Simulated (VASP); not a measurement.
# CoSi8H (an interface model) in VASP: work function with PBE

Aim: the work function of CoSi8H (an interface model) with PBE.

Everything below comes from runs of VASP 6.6.1. Logs are shortened: lines on timing, memory, paths and dates and some standing lists are left out, and cuts for length are marked.

### Step 1. The crystal as given

The cell holds a interface, 10 atoms: a = 3.867 Å, b = 3.867 Å, c = 24.310 Å, α = 90.00°, β = 90.00°, γ = 120.00°.

The cell was built by a generator and needn't be a form met in nature.

### Step 2. Work function, PBE

Contents of INCAR:

```
SYSTEM = CoSi8H
PREC = Accurate ; ENCUT = 520
EDIFF = 1E-7 ; ISMEAR = 1
SIGMA = 0.1 ; LREAL = .FALSE.
LASPH = .TRUE. ; NELM = 100
ALGO = Fast ; ISIF = 2
LWAVE = .FALSE. ; LCHARG = .TRUE.
LDIPOL = .TRUE. ; IDIPOL = 3
DIPOL = 0.5 0.5 0.514 ; GGA = PE
LVHAR = .TRUE. ; LVACPOTAV = .TRUE.
KPAR = 4
```

Contents of KPOINTS:

```
regular mesh
0
G
  10 10 1
  0 0 0
```

Contents of POSCAR:

```
CoSi8H                                  
1.0
    3.8668983000      0.0000000000      0.0000000000
   -1.9334491000      3.3488322000      0.0000000000
    0.0000000000      0.0000000000     24.3101565600
  Si              Co              H             
     8     1     1
Direct
     0.0000000000000000    0.0000000000000000    0.3094055297545741
     0.6666669999999968    0.3333330000000032    0.3407507783348866
     0.6666669999999968    0.3333330000000032    0.4380687209421584
     0.3333330000000032    0.6666669999999968    0.4705464505159145
     0.3333330000000032    0.6666669999999968    0.5681043414722918
     0.0000000000000000    0.0000000000000000    0.5998037637345772
     0.0000000000000000    0.0000000000000000    0.6980618373433638
     0.3333330000000032    0.6666669999999968    0.7442457456560299
     0.6666669999999968    0.3333330000000032    0.7246368757640133
     0.0000000000000000    0.0000000000000000    0.2475661564821880
```

Potentials or basis: VASP PAW PBE potentials, release 64 (Si, Co, H).

Run with:

```sh
> cat potpaw_PBE.64/Si/POTCAR potpaw_PBE.64/Co/POTCAR potpaw_PBE.64/H/POTCAR > POTCAR
> mpirun -np 4 vasp_std > vasp.out
```

OUTCAR:

```text
SYSTEM = CoSi8H
   PREC = Accurate
   ENCUT = 520
   EDIFF = 1E-7
   ISMEAR = 1
   LREAL = .FALSE.
   LASPH = .TRUE.
   NELM = 100
   ISIF = 2
   GGA = PE

 ion  position               nearest neighbor table
   1  0.000  0.000  0.309-  10 1.50   2 2.36   2 2.36   2 2.36
   2  0.667  0.333  0.341-   1 2.36   1 2.36   1 2.36   3 2.37
   3  0.667  0.333  0.438-   2 2.37   4 2.37   4 2.37   4 2.37
   4  0.333  0.667  0.471-   3 2.37   3 2.37   3 2.37   5 2.37
   5  0.333  0.667  0.568-   6 2.36   6 2.36   6 2.36   4 2.37
   6  0.000  0.000  0.600-   5 2.36   5 2.36   5 2.36   7 2.39
   7  0.000  0.000  0.698-   9 2.32   9 2.32   9 2.32   6 2.39   8 2.50   8 2.50   8 2.50
   8  0.333  0.667  0.744-   9 2.28   9 2.28   9 2.28   7 2.50   7 2.50   7 2.50
   9  0.667  0.333  0.725-   8 2.28   8 2.28   8 2.28   7 2.32   7 2.32   7 2.32
  10  0.000  0.000  0.248-   1 1.50

  LATTYP: Found a hexagonal cell.
 ALAT       =     3.8668983000
 C/A-ratio  =     6.2867328474

  Lattice vectors:

 A1 = (   3.8668983000,   0.0000000000,   0.0000000000)
 A2 = (  -1.9334491000,   3.3488322000,   0.0000000000)
 A3 = (   0.0000000000,   0.0000000000,  24.3101565600)

Analysis of symmetry for initial positions (statically):
=====================================================================
 Subroutine PRICEL returns:
 Original cell was already a primitive cell.

 Routine SETGRP: Setting up the symmetry group for a
 hexagonal supercell.

 Subroutine GETGRP returns: Found  6 space group operations
 (whereof  6 operations were pure point group operations)
 out of a pool of 24 trial point group operations.

The static configuration has the point symmetry C_3v.

Analysis of symmetry for dynamics (positions and initial velocities):
=====================================================================
 Subroutine PRICEL returns:
 Original cell was already a primitive cell.

 Routine SETGRP: Setting up the symmetry group for a
 hexagonal supercell.

 Subroutine GETGRP returns: Found  6 space group operations
 (whereof  6 operations were pure point group operations)
 out of a pool of 24 trial point group operations.

The dynamic configuration has the point symmetry C_3v.

 Subroutine INISYM returns: Found  6 space group operations
 (whereof  6 operations are pure point group operations),
 and found     1 'primitive' translations

----------------------------------------------------------------------------------------

                                     Primitive cell
[... 112 lines left out ...]
   EFERMI_NEDOS =   21; number of points for ismear=-14 and -15
   IALGO  =     68    algorithm
   IMIX   =      4    mixing-type and parameters
     AMIX     =   0.40;   BMIX     =  1.00
     AMIX_MAG =   1.60;   BMIX_MAG =  1.00
  volume/ion in A,a.u.               =      31.48       212.44
  Fermi-wavevector in a.u.,A,eV,Ry     =   0.836521  1.580795  9.520904  0.699767
  Thomas-Fermi vector in A             =   1.950259
   LORBIT       =      0    0 simple, 1 ext, 2 COOP (PROOUT), +10 PAW based schemes
   GGA     = PE    functional components
   LHFCALC =     F    Hartree Fock is set to
   AEXX    =    0.0000 exact exchange contribution
   IVDW    =     0    specifies the selected vdW correction
   LEPSILON=     F    determine dielectric tensor
   LRPA    =     F    only Hartree local field effects (RPA)
 non-spin polarized calculation
 RMM-DIIS sequential band-by-band and
 Methfessel and Paxton  Order N= 1 SIGMA  =   0.10
  energy-cutoff  :      520.00
  volume of cell :      314.81
 maximum number of plane-waves:      8528
 NGX is ok and might be reduce to    30
   NGX = 15   NGY = 15   NGZ = 91

 dipolmoment           0.000000      0.000000     -0.018484 electrons x Angstroem

 number of electron      41.9999999 magnetization

 dipolmoment           0.000000      0.000000      0.038496 electrons x Angstroem

 Free energy of the ion-electron system (eV)
  ---------------------------------------------------
  ext. energy  EPLUGINS =         0.00000000
  ---------------------------------------------------
  free energy    TOTEN  =       -53.15114991 eV

  energy without entropy =      -53.14452427  energy(sigma->0) =      -53.14894136

 E-fermi :   1.2997     XC(G=0):  -5.8956

 val. band max:        1.2866717763   @ k =   0.3000   0.1000   0.0000
 cond. band min:       1.3086502943   @ k =   0.2000   0.2000   0.0000
 fundamental gap:      0.0219785181
 Fermi energy:         1.2997200308

 k-point     1 :       0.0000    0.0000    0.0000
  band No.  band energies     occupation
      1     -10.6529      2.00000
      2     -10.3537      2.00000
      3      -9.7343      2.00000
      4      -8.9327      2.00000
      5      -5.5525      2.00000
      6      -4.5209      2.00000
[... 409 lines left out ...]
     26       4.1372      0.00000
     27       4.9856      0.00000

------------------------ aborting loop because EDIFF is reached ----------------------------------------

  FORCE on cell =-STRESS in cart. coord.  units (eV):
  Direction    XX          YY          ZZ          XY          YZ          ZX
  --------------------------------------------------------------------------------------
  -------------------------------------------------------------------------------------
  Total       -0.3904038     -0.3904038     -0.1156917     -0.0000000      0.0000000      0.0000000
  in kB       -1.9869214     -1.9869214     -0.5888017     -0.0000000      0.0000000      0.0000000
  external PRESSURE =      -1.5208815 kB  Pullay stress =       0.0000000 kB

 VOLUME and BASIS-vectors are now :
 -----------------------------------------------------------------------------
  energy-cutoff  :      520.00
  volume of cell :      314.81
      direct lattice vectors                 reciprocal lattice vectors
     3.866898300  0.000000000  0.000000000     0.258605198  0.149305775  0.000000000
    -1.933449100  3.348832200  0.000000000     0.000000000  0.298611558  0.000000000
     0.000000000  0.000000000 24.310156560     0.000000000  0.000000000  0.041135070

 POSITION                                       TOTAL-FORCE (eV/Angst)
 -----------------------------------------------------------------------------------
      0.00000      0.00000      7.52170        -0.000000      0.000000      0.019180
      1.93345      1.11628      8.28370        -0.000000      0.000000      0.002210
      1.93345      1.11628     10.64952         0.000000      0.000000      0.000265
     -0.00000      2.23256     11.43906         0.000000     -0.000000      0.012691
     -0.00000      2.23256     13.81071        -0.000000      0.000000     -0.005723
      0.00000      0.00000     14.58132        -0.000000     -0.000000     -0.016730
      0.00000      0.00000     16.96999        -0.000000      0.000000      0.005620
     -0.00000      2.23256     18.09273        -0.000000     -0.000000     -0.015261
      1.93345      1.11628     17.61604         0.000000      0.000000      0.010756
      0.00000      0.00000      6.01837        -0.000000      0.000000     -0.013008
 -----------------------------------------------------------------------------------
    total drift:                               -0.000201      0.000116     -0.000019

  FREE ENERGIE OF THE ION-ELECTRON SYSTEM (eV)
  ---------------------------------------------------
  free  energy   TOTEN  =       -53.1511499112 eV

  energy  without entropy=      -53.1445242686  energy(sigma->0) =      -53.14894136

 vacuum level on the upper side and lower side of the slab         6.220         5.683
```

stdout:

```text
POSCAR found type information on POSCAR SiCoH
 POSCAR found :  3 types and      10 ions
 scaLAPACK will be used
 LDA part: xc-table for (Slater+PW92), standard interpolation
 POSCAR, INCAR and KPOINTS ok, starting setup
 FFT: planning ... GRIDC
 FFT: planning ... GRID_SOFT
 FFT: planning ... GRID
 WAVECAR not read
 entering main loop
 -----------------------------------------------------------------------------
|                                                                             |
|           W    W    AA    RRRRR   N    N  II  N    N   GGGG   !!!           |
|           W    W   A  A   R    R  NN   N  II  NN   N  G    G  !!!           |
|           W    W  A    A  R    R  N N  N  II  N N  N  G       !!!           |
|           W WW W  AAAAAA  RRRRR   N  N N  II  N  N N  G  GGG   !            |
|           WW  WW  A    A  R   R   N   NN  II  N   NN  G    G                |
|           W    W  A    A  R    R  N    N  II  N    N   GGGG   !!!           |
|                                                                             |
|     Did not find any points to average over, which means that no vacuum     |
|     field-free region was found. Please increase the size of  your cell     |
|     in the dimension of the dipole correction to obtain accurate            |
|     workfunction values.                                                    |
|                                                                             |
 -----------------------------------------------------------------------------
```

Run time: 1.7 min. Hardware: 4 MPI ranks of Intel Xeon Platinum 8259CL at 2.50GHz (Skylake/Cascade Lake), shared host; peak memory 0.49 GiB.

Results:

| Property | Result |
| --- | --- |
| Free energy | -53.1511 eV |
| Largest force | 0.019 eV/Å |
| Band gap on the k mesh | none (metal or under the smearing width) |
| Work function of the upper face | 4.92 eV |
| Work function of the lower face | 4.38 eV |

Forces in eV/Å, atoms in the order of the input:
```
Si   0.000  0.000  0.019
Si   0.000  0.000  0.002
Si   0.000  0.000  0.000
Si   0.000  0.000  0.013
Si   0.000  0.000 -0.006
Si   0.000  0.000 -0.017
Si   0.000  0.000  0.006
Si   0.000  0.000 -0.015
Co   0.000  0.000  0.011
H    0.000  0.000 -0.013
```

Spin polarisation is off, so any magnetic state and its effect on volume and gap are missing.
